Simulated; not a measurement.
input.yaml

```yaml
crystal:
  lattice:
    - [2.7754669198, 0.0, 0.0]
    - [-1.3877334599, 2.4036248599, 0.0]
    - [0.0, 0.0, 8.9364040904]
  atoms:
    - { symbol: Re, position: [1.0, 1.0, 0.0] }
    - { symbol: Re, position: [1.0, 1.0, 0.5] }
    - { symbol: Re, position: [0.3333333333, 0.6666666667, 0.25] }
    - { symbol: Re, position: [0.6666666667, 0.3333333333, 0.75] }
hamiltonian:
  xc: lda
  pseudopotentials:
    kind: paw
    paw:
      Re: "pseudopotentials/Re.paw"
basis:
  ecutwfc: 420
  fft_grid_basis: typed
kpoints:
  mp_grid: { grid: [15, 15, 4], shift: [0, 0, 0] }
magnetization:
  spin_polarized: false
scf:
  occupations: { method: fermi_dirac, width: 0.1 }
  lower_state_search: "off"
output:
  stress: true
```

and its output:

```
Warning: the record states the generating functional pbe (its physics header spells it `PBE`), which answers neither for hamiltonian.xc's functional nor for the lda family's — results may be inconsistent (PPs are generated against a specific XC)
Engine: dft, aarch64-unknown-linux-gnu
Pseudopotentials: kind: paw
Pseudopotential: Re, paw, valence charge 15, recommended cutoff 420 eV (normal) 
Functional definition: SPW92
  exchange = slater_x
  correlation = pw_c
Crystal: 4 atoms, lattice volume = 59.616 Å³
Basis set: ecut = 420 eV, 1169 PW (Γ)
Bands: 36, of which v1, the nominal top of the filled ones, is band 30 counted from 1 (29 counted from 0)
Symmetry: 24 space group operations
Space group: P63/mmc (ITA 194), of the structure as read, at distance tolerance 3.9e-5 Å
k-points: 81 of 900
Non-local potential: Re, projectors of the file, l = 0: 3, l = 1: 2, l = 2: 2, l = 3: 1
PAW form: soft (Blöchl's): semilocal exchange-correlation on the pseudo side does not see the compensation charge
PAW frozen core: Re, regenerated for the run's functional, and the local potential with it (the file was generated under x = pbe(κ = 0.804, μ = 0.2195149727645171), c = pbe(β = 0.06672455060314922))
PAW one-centre angular grid: Re, 590 points (default); XC on 64 Gauss nodes
Initial density: superposition of atomic densities (neutral atoms: chi_scale 0, normalization atom), corrected by the library's trained network
Initial wavefunctions: pseudopotential atomic-orbital guess
Functional: x = slater, c = lda
SCF iter   1: F=—  HF=-42430.546749 eV  |F-HF|=—  |Δ(HF+E_count)|=         —  Δρ=1.09e-2  dr2=5.10e-2  ethr=1.77e-3  ⟨swp⟩=5.0  Hψ=9983  notcnv=0
SCF iter   2: F=—  HF=-42430.540808 eV  |F-HF|=—  |Δ(HF+E_count)|=   5.94e-3  Δρ=5.86e-3  dr2=1.30e-2  ethr=8.51e-5  ⟨swp⟩=1.3  Hψ=3612  notcnv=0
SCF iter   3: F=—  HF=-42430.538484 eV  |F-HF|=—  |Δ(HF+E_count)|=   2.32e-3  Δρ=6.76e-4  dr2=1.68e-4  ethr=2.17e-5  ⟨swp⟩=2.0  Hψ=3910  notcnv=0
SCF iter   4: F=—  HF=-42430.538461 eV  |F-HF|=—  |Δ(HF+E_count)|=   2.26e-5  Δρ=7.93e-5  dr2=2.87e-6  ethr=2.80e-7  ⟨swp⟩=2.2  Hψ=3851  notcnv=0
SCF iter   5: F=—  HF=-42430.538460 eV  |F-HF|=—  |Δ(HF+E_count)|=   1.90e-6  Δρ=2.21e-5  dr2=2.94e-7  ethr=4.79e-9  ⟨swp⟩=2.3  Hψ=4263  notcnv=0
SCF iter   6: F=-42430.538460 eV  HF=-42430.538460 eV  |F-HF|=1.64e-9  |Δ(HF+E_count)|=   5.38e-8  Δρ=3.14e-6  dr2=4.39e-9  ethr=1.67e-10  ⟨swp⟩=4.0  Hψ=9345  notcnv=0
SCF 1 converged in 6 iterations: F = -42430.538460 eV  dr2 = 4.39e-9
SCF converged after 6 iterations
Free energy (F): -42430.538460 eV
Harris-Foulkes:  -42430.538460 eV  (|F-HF|=1.64e-9)
Internal energy: -42430.439203 eV  (E = F + TS)
E sigma→0 (E₀):  -42430.488831 eV
Entropy (-TS):   -0.099257 eV (-24.814 meV/atom)
Fermi energy:    23.378094 eV
--- Per-component energies (eV) ---
  E_band       = -326.894981
  E_kinetic    = 2164.613977
  E_local      = -3099.641598  (includes V_loc(G=0)·N_el)
  E_nonlocal   = 216.157718
  E_hartree    = 1102.004807
  E_xc         = -1603.142173
  E_vxc        = -1218.359938  (∫ρ·V_xc dr)
  E_paw        = -33607.043696  (= ΣΔE_a)
  E_vpaw       = -593.674815  (= ΣTr[D̂ρ^β])
  E_aug_tail   = -0.000301  (compensation charges beyond the density's cutoff)
  E_ewald      = -7604.664241
  E_core_change = 1.276305  (= ΣΔE_core)
  E_smearing   = -0.099257  (= −TS)
  E_closure    = 0.000000  (closes the sum)
  Σ components = -42430.538460   (vs F -42430.538460, Δ=0.00e0)
--- Stress (GPa, compression-positive) ---
      -14.531851      -0.000000       0.000000
        0.000000     -14.531851       0.000000
        0.000000       0.000000     -14.471874
  P = ⅓ Tr σ = -14.5119 GPa (-145.119 kbar)
```

Cost: the run behind this (4 atoms in its input) needed 3 s on 2 threads (processor not recorded). The program was a development build.
